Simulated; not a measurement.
**LaO in the CsCl-type structure**

Method: PBE, scalar-relativistic; no spin polarisation; PAW, 420 eV, 12×12×12 k-mesh, Gaussian smearing of 0.05 eV; PAW files: the program's generated set soft_2.

```yaml
crystal:
  lattice:
    - [3.16011, 0.00000, 0.00000]
    - [0.00000, 3.16011, 0.00000]
    - [0.00000, 0.00000, 3.16011]
  atoms:
    - { symbol: La, position: [0.00000, 0.00000, 0.00000] }
    - { symbol: O, position: [0.50000, 0.50000, 0.50000] }
```

The structure was built from a prototype; whether the compound forms in it isn't claimed.

The geometry was relaxed with PBE and stays fixed; the gap of the first row includes a band path, the others are on their meshes. A negative pressure means that the level wants a smaller cell.

```csv
level,k-mesh,gap (eV),P (GPa),f electrons (Löwdin),rough cost (core-min)
PBE,12×12×12,metal,-0.1,0.29,–
```

Question: One more run on this cell gave a gap of zero (metallic), a pressure of -9.5 GPa. Which level was it?
A. r²SCAN (12×12×12, 500 eV)
B. PBE with spin–orbit coupling (12×12×12)
C. LDA (12×12×12)
D. PBEsol (12×12×12)

Answer: C.

Question: One more run on this cell gave a gap of zero (metallic), a pressure of -1.6 GPa. Which level was it?
A. PBE with spin–orbit coupling (12×12×12)
B. LDA (12×12×12)
C. PBEsol (12×12×12)
D. r²SCAN (12×12×12, 500 eV)

Answer: D.

The levels offered and not asked for:
```json
{"level": "PBE with spin–orbit coupling", "k-mesh": "12×12×12", "gap (eV)": "metal", "P (GPa)": "0.0", "f electrons (Löwdin)": "0.29", "rough cost (core-min)": "0.3"}
{"level": "PBEsol", "k-mesh": "12×12×12", "gap (eV)": "metal", "P (GPa)": "-6.1", "f electrons (Löwdin)": "0.29", "rough cost (core-min)": "0.04"}
```

**Reading the ladder.**

To first order a pressure P at this geometry moves the equilibrium volume by ΔV/V ≈ P/B0, with B0 = 121 GPa from PBE's equation of state: r²SCAN −1.60/120.8 = −1.3 %, about 15.6 Å³/atom; PBEsol −6.10/120.8 = −5.1 %, about 15.0 Å³/atom; LDA −9.53/120.8 = −7.9 %, about 14.5 Å³/atom (from 15.78). These are estimates, not relaxations, and those over 6 % overshoot where the cell shrinks, since it stiffens.

The pressures rise from LDA over PBEsol to PBE. The gradient terms favour an uneven density and so weaken the binding; PBEsol's are smaller than PBE's, and LDA has none.

The cell is a metal with an odd number of electrons, and spin polarisation wasn't tried.

Pressures are a third of the stress tensor's trace; costs are rough, on shared cores (Arm Neoverse V2).
